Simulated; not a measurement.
Input

```yaml
crystal:
  lattice:
    - [2.7451151167, 0.0, 0.0]
    - [0.0, 2.7451151167, 0.0]
    - [0.0, 0.0, 2.7451151167]
  atoms:
    - { symbol: Zn, position: [0.0, 0.0, 0.0] }
hamiltonian:
  xc: rpbe
  pseudopotentials:
    kind: paw
    paw:
      Zn: "pseudopotentials/Zn.paw"
basis:
  ecutwfc: 420
  fft_grid_basis: typed
kpoints:
  mp_grid: { grid: [13, 13, 13], shift: [0, 0, 0] }
magnetization:
  spin_polarized: false
scf:
  occupations: { method: fermi_dirac, width: 0.1 }
  lower_state_search: "off"
output:
  stress: true
```

Output

```
Engine: dft, x86_64-unknown-linux-gnu
Pseudopotentials: kind: paw
Pseudopotential: Zn, paw, valence charge 12, recommended cutoff 420 eV (normal) 
Functional definition: RPBE
  parameter kappa = 0.804
  parameter beta = 0.06672455060314922
  exchange = rpbe_x(kappa = kappa, mu = beta*pi^2/3)
  correlation = pbe_c(beta = beta)
Crystal: 1 atoms, lattice volume = 20.686 Å³
Basis set: ecut = 420 eV, 437 PW (Γ)
Bands: 10, of which v1, the nominal top of the filled ones, is band 6 counted from 1 (5 counted from 0)
Symmetry: 48 space group operations
Space group: Pm-3m (ITA 221), of the structure as read, at distance tolerance 2.7e-5 Å
k-points: 84 of 2197
Non-local potential: Zn, projectors of the file, l = 0: 2, l = 1: 2, l = 2: 3, l = 3: 1
PAW form: soft (Blöchl's): semilocal exchange-correlation on the pseudo side does not see the compensation charge
PAW frozen core: Zn, regenerated for the run's functional, and the local potential with it (the file was generated under x = pbe(κ = 0.804, μ = 0.2195149727645171), c = pbe(β = 0.06672455060314922))
PAW one-centre angular grid: Zn, 590 points (default); XC on 64 Gauss nodes
Initial density: superposition of atomic densities (neutral atoms: chi_scale 0, normalization atom), corrected by the library's trained network
Initial wavefunctions: pseudopotential atomic-orbital guess
Functional: x = rpbe, c = pbe(β = 0.06672455060314922)
SCF iter   1: F=—  HF=-3324.231367 eV  |F-HF|=—  |Δ(HF+E_count)|=         —  Δρ=7.41e-3  dr2=5.58e-3  ethr=1.77e-3  ⟨swp⟩=5.2  Hψ=5363  notcnv=0
SCF iter   2: F=—  HF=-3324.230365 eV  |F-HF|=—  |Δ(HF+E_count)|=   1.00e-3  Δρ=1.59e-3  dr2=3.01e-4  ethr=4.65e-5  ⟨swp⟩=2.0  Hψ=2193  notcnv=0  defer=1
SCF iter   3: F=—  HF=-3324.229812 eV  |F-HF|=—  |Δ(HF+E_count)|=   5.52e-4  Δρ=6.08e-4  dr2=3.85e-5  ethr=2.51e-6  ⟨swp⟩=2.0  Hψ=1342  notcnv=0  defer=1
SCF iter   4: F=—  HF=-3324.229816 eV  |F-HF|=—  |Δ(HF+E_count)|=   3.37e-6  Δρ=2.72e-4  dr2=6.85e-6  ethr=3.20e-7  ⟨swp⟩=2.0  Hψ=1346  notcnv=0  defer=1
SCF iter   5: F=—  HF=-3324.229815 eV  |F-HF|=—  |Δ(HF+E_count)|=   2.65e-7  Δρ=7.60e-5  dr2=6.66e-7  ethr=5.71e-8  ⟨swp⟩=2.0  Hψ=1340  notcnv=0  defer=1
SCF iter   6: F=—  HF=-3324.229815 eV  |F-HF|=—  |Δ(HF+E_count)|=   1.37e-7  Δρ=3.13e-5  dr2=1.15e-7  ethr=8.33e-10  ⟨swp⟩=4.1  Hψ=2701  notcnv=0
SCF iter   7: F=-3324.229815 eV  HF=-3324.229815 eV  |F-HF|=1.90e-8  |Δ(HF+E_count)|=   3.38e-8  Δρ=1.15e-5  dr2=1.58e-8  ethr=8.33e-10  ⟨swp⟩=4.0  Hψ=2623  notcnv=0
SCF 1 converged in 7 iterations: F = -3324.229815 eV  dr2 = 1.58e-8
SCF converged after 7 iterations
Free energy (F): -3324.229815 eV
Harris-Foulkes:  -3324.229815 eV  (|F-HF|=1.90e-8)
Internal energy: -3324.218862 eV  (E = F + TS)
E sigma→0 (E₀):  -3324.224339 eV
Entropy (-TS):   -0.010953 eV (-10.953 meV/atom)
Fermi energy:    7.110505 eV
--- Per-component energies (eV) ---
  E_band       = 8.345822
  E_kinetic    = 129.230934
  E_local      = -1761.888251  (includes V_loc(G=0)·N_el)
  E_nonlocal   = 611.356026
  E_hartree    = 736.285504
  E_xc         = -136.739993
  E_vxc        = -50.179463  (∫ρ·V_xc dr)
  E_paw        = -1830.798837  (= ΣΔE_a)
  E_vpaw       = -392.750903  (= ΣTr[D̂ρ^β])
  E_aug_tail   = -0.000362  (compensation charges beyond the density's cutoff)
  E_ewald      = -1071.589889
  E_core_change = -0.073995  (= ΣΔE_core)
  E_smearing   = -0.010953  (= −TS)
  E_closure    = 0.000000  (closes the sum)
  Σ components = -3324.229815   (vs F -3324.229815, Δ=0.00e0)
--- Stress (GPa, compression-positive) ---
       -2.413630       0.000000      -0.000000
        0.000000      -2.413630       0.000000
        0.000000       0.000000      -2.413630
  P = ⅓ Tr σ = -2.4136 GPa (-24.136 kbar)
```

Time and hardware: the RPBE equation of state behind this took 0.48 s of wall time on 2 threads (processor not recorded). The program was a development build.
